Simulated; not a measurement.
**Be3Se2S: competing structures**

Computed with an electronic-structure code, DFT PBE, scalar-relativistic, plane waves, PAW. Settings: cutoff 420 eV, Γ-centred meshes spaced at most about 0.3 Å⁻¹ (2π included), Gaussian smearing. No spin polarisation.

Energies over the elements count from the elements' standard structures at the same level, with no fitted energy shifts.

These are static total energies at zero pressure. The comparison covers the computed candidates alone. Kohn–Sham gaps at this level usually fall short of measured ones. The reference forms of S and Se are held partly by dispersion forces, which this level lacks.

Invented guesses were relaxed alike, and ends that match in structure were merged. ΔE counts from the first row. Coordination counts S or Se atoms around Be (for each partner element, those within 1.25 times its shortest distance or 1.15 times the sum of covalent radii, where it is the nearest in units of that sum or under 1.3).

```csv
#,reached from,type and space group,atoms,Å³/atom,coordination,ΔE (meV/atom),gap on mesh (eV)
1,a cell proposed by chemical analogy,Imm2 (No. 44),6,16.4,Be 4,0,2.68
2,a cell proposed by chemical analogy,I-4m2 (No. 119),6,16.4,Be 4,4,2.72
3,a cell proposed by chemical analogy,Cmc2_1 (No. 36),12,16.4,Be 4,4,3.41
4,a cell proposed by chemical analogy,P3m1 (No. 156),6,16.4,Be 4,8,2.61
5,a cell proposed by chemical analogy,P6_3mc (No. 186),12,16.4,Be 4,14,3.24
```

The lowest: Space group Imm2 (No. 44), orthorhombic, a = 3.591 Å, b = 10.771 Å, c = 5.074 Å. Around Be on a site of symmetry m lie 1 S at 2.11 Å and 3 Se at 2.23–2.24 Å; around Be on a site of symmetry mm2 lie 2 S at 2.15 Å and 2 Se at 2.24 Å; Se has 4 Be at 2.23–2.24 Å; S is surrounded by 4 Be at 2.11–2.15 Å. Its energy over the elements is −0.878 eV/atom. Whether it is stable depends on the other phases of the system, which aren't compared here. An observed structure of this formula, if there is one, may be missing.

```
Be Se S
1.0
    -1.79535    5.38534    2.53683
     1.79535   -5.38534    2.53683
     1.79535    5.38534   -2.53683
Be Se S
3 2 1
Direct
  0.40107 0.24117 0.15990
  0.08127 0.24117 0.84010
  0.76729 0.26729 0.50000
  0.33479 0.00024 0.33455
  0.66569 0.00024 0.66545
  0.99988 0.99988 0.00000
```

The second: Space group I-4m2 (No. 119), tetragonal, a = 3.591 Å, c = 15.224 Å. Be on a site of symmetry -4m2 has 4 Se at 2.22 Å; Be on a site of symmetry 2mm has 2 S at 2.15 Å and 2 Se at 2.23 Å; Se has 4 Be at 2.22–2.23 Å; around S lie 4 Be at 2.15 Å. Counting S or Se atoms around Be, the first and the second both have Be 4. Cells relaxed within their symmetry can be saddle points.

```cif
data_structure
_symmetry_space_group_name_H-M 'I-4m2'
_symmetry_Int_Tables_number 119
_cell_length_a 3.5911
_cell_length_b 3.5911
_cell_length_c 15.2242
_cell_angle_alpha 90.000
_cell_angle_beta 90.000
_cell_angle_gamma 90.000
_cell_volume 196.33
loop_
_atom_site_label
_atom_site_type_symbol
_atom_site_symmetry_multiplicity
_atom_site_Wyckoff_symbol
_atom_site_fract_x
_atom_site_fract_y
_atom_site_fract_z
_atom_site_occupancy
Be1 Be 2 c 0.00000 0.50000 0.25000 1
Be2 Be 4 f 0.50000 0.00000 0.07727 1
Se1 Se 4 e 0.50000 0.50000 0.16387 1
S1 S 2 a 0.00000 0.00000 0.00000 1
```

Some types were kept out of the candidates beforehand, so the set may lack a known form.
